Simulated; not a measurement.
input.yaml

```yaml
crystal:
  lattice:
    - [0.0, 2.3678312358, 2.3678312358]
    - [2.3678312358, 0.0, 2.3678312358]
    - [2.3678312358, 2.3678312358, 0.0]
  atoms:
    - { symbol: Sn, position: [0.0, 0.0, 0.0] }
hamiltonian:
  xc: pbesol
  pseudopotentials:
    kind: paw
    paw:
      Sn: "pseudopotentials/Sn.paw"
basis:
  ecutwfc: 420
  fft_grid_basis: typed
kpoints:
  mp_grid: { grid: [13, 13, 13], shift: [0, 0, 0] }
magnetization:
  spin_polarized: false
scf:
  occupations: { method: fermi_dirac, width: 0.1 }
  lower_state_search: "off"
output:
  stress: true
  write_density: true
  write_potential: true
  elf: true
  volumetric_format: npy
```

Output

```
Warning: the record states the generating functional pbe (its physics header spells it `PBE`), which answers neither for hamiltonian.xc's functional nor for the pbesol family's — results may be inconsistent (PPs are generated against a specific XC)
Engine: dft, aarch64-unknown-linux-gnu
Pseudopotentials: kind: paw
Pseudopotential: Sn, paw, valence charge 14, recommended cutoff 420 eV (normal) 
Functional definition: PBEsol
  exchange = pbesol_x
  correlation = pbesol_c
Crystal: 1 atoms, lattice volume = 26.551 Å³
Basis set: ecut = 420 eV, 531 PW (Γ)
Bands: 11, of which v1, the nominal top of the filled ones, is band 7 counted from 1 (6 counted from 0)
Symmetry: 48 space group operations
Space group: Fm-3m (ITA 225), of the structure as read, at distance tolerance 3.0e-5 Å
k-points: 84 of 2197
Non-local potential: Sn, projectors of the file, l = 0: 2, l = 1: 2, l = 2: 2, l = 3: 2
PAW form: soft (Blöchl's): semilocal exchange-correlation on the pseudo side does not see the compensation charge
PAW frozen core: Sn, regenerated for the run's functional, and the local potential with it (the file was generated under x = pbe(κ = 0.804, μ = 0.2195149727645171), c = pbe(β = 0.06672455060314922))
PAW one-centre angular grid: Sn, 590 points (default); XC on 64 Gauss nodes
Initial density: superposition of atomic densities (neutral atoms: chi_scale 0, normalization atom), corrected by the library's trained network
Initial wavefunctions: pseudopotential atomic-orbital guess
Functional: x = pbesol(κ = 0.804, μ = 0.12345679012345678), c = pbesol(β = 0.046)
SCF iter   1: F=—  HF=-5949.763584 eV  |F-HF|=—  |Δ(HF+E_count)|=         —  Δρ=2.62e-3  dr2=9.46e-4  ethr=1.77e-3  ⟨swp⟩=4.9  Hψ=5461  notcnv=0
SCF iter   2: F=—  HF=-5949.762604 eV  |F-HF|=—  |Δ(HF+E_count)|=   9.80e-4  Δρ=1.45e-3  dr2=3.13e-4  ethr=6.76e-6  ⟨swp⟩=1.7  Hψ=1656  notcnv=0
SCF iter   3: F=—  HF=-5949.762500 eV  |F-HF|=—  |Δ(HF+E_count)|=   1.04e-4  Δρ=4.81e-4  dr2=4.71e-5  ethr=2.24e-6  ⟨swp⟩=2.0  Hψ=1494  notcnv=0
SCF iter   4: F=—  HF=-5949.762460 eV  |F-HF|=—  |Δ(HF+E_count)|=   4.04e-5  Δρ=1.05e-4  dr2=2.34e-6  ethr=3.37e-7  ⟨swp⟩=2.0  Hψ=1467  notcnv=0
iter 5 did not close the SCF: its close was put off for the readings that it lacked (scf_convergence_deferred on its scf_iter line)
SCF iter   5: F=-5949.762457 eV  HF=-5949.762457 eV  |F-HF|=3.33e-9  |Δ(HF+E_count)|=   2.44e-6  Δρ=4.37e-6  dr2=1.99e-9  ethr=1.67e-8  ⟨swp⟩=2.0  Hψ=1494  notcnv=0
SCF iter   6: F=-5949.762457 eV  HF=-5949.762457 eV  |F-HF|=3.49e-9  |Δ(HF+E_count)|=  2.86e-10  Δρ=3.29e-6  dr2=2.42e-9  ethr=1.42e-11  ⟨swp⟩=5.3  Hψ=4849  notcnv=0
SCF 1 converged in 6 iterations: F = -5949.762457 eV  dr2 = 2.42e-9
SCF converged after 6 iterations
Free energy (F): -5949.762457 eV
Harris-Foulkes:  -5949.762457 eV  (|F-HF|=3.49e-9)
Internal energy: -5949.744968 eV  (E = F + TS)
E sigma→0 (E₀):  -5949.753713 eV
Entropy (-TS):   -0.017490 eV (-17.490 meV/atom)
Fermi energy:    11.137241 eV
--- Per-component energies (eV) ---
  E_band       = -77.413461
  E_kinetic    = 186.668737
  E_local      = -808.890323  (includes V_loc(G=0)·N_el)
  E_nonlocal   = -30.916254
  E_hartree    = 512.527684
  E_xc         = -379.907753
  E_vxc        = -97.584647  (∫ρ·V_xc dr)
  E_paw        = -4063.283180  (= ΣΔE_a)
  E_vpaw       = -351.748586  (= ΣTr[D̂ρ^β])
  E_aug_tail   = -0.000000  (compensation charges beyond the density's cutoff)
  E_ewald      = -1366.228718
  E_core_change = 0.284840  (= ΣΔE_core)
  E_smearing   = -0.017490  (= −TS)
  E_closure    = 0.000000  (closes the sum)
  Σ components = -5949.762457   (vs F -5949.762457, Δ=0.00e0)
--- Stress (GPa, compression-positive) ---
       -0.133872       0.000000       0.000000
        0.000000      -0.133872       0.000000
       -0.000000      -0.000000      -0.133872
  P = ⅓ Tr σ = -0.1339 GPa (-1.339 kbar)
--- Band table (eV; the first three rows and the last of 84) ---
  k-point 0: bands = ["-10.3862", "-10.3862", "-10.3862", "-10.3013", "-10.3013", "-0.2217", "18.9827", "18.9827", "18.9827", "21.7341", "23.0682"]
  k-point 1: bands = ["-10.3858", "-10.3809", "-10.3809", "-10.3015", "-10.3015", "-0.0973", "17.6435", "18.7829", "18.7829", "21.2329", "23.4124"]
  k-point 2: bands = ["-10.3851", "-10.3695", "-10.3695", "-10.2986", "-10.2986", "0.2763", "15.1975", "18.3388", "18.3388", "20.9532", "24.0974"]
  k-point 83: bands = ["-10.3734", "-10.3606", "-10.3249", "-10.2681", "-10.1999", "6.3675", "9.0532", "9.6185", "11.1744", "21.9944", "22.8617"]
```

Launched by

```sh
dft run input.yaml --threads 2 --pin off --max-ram 5120MiB --backend cpu --events-out ev --progress --plain --runs-dir out
```

On 2 threads of Arm Neoverse V1 (shared host) this took about 1.1 s of wall time and 2.1 s of CPU time.
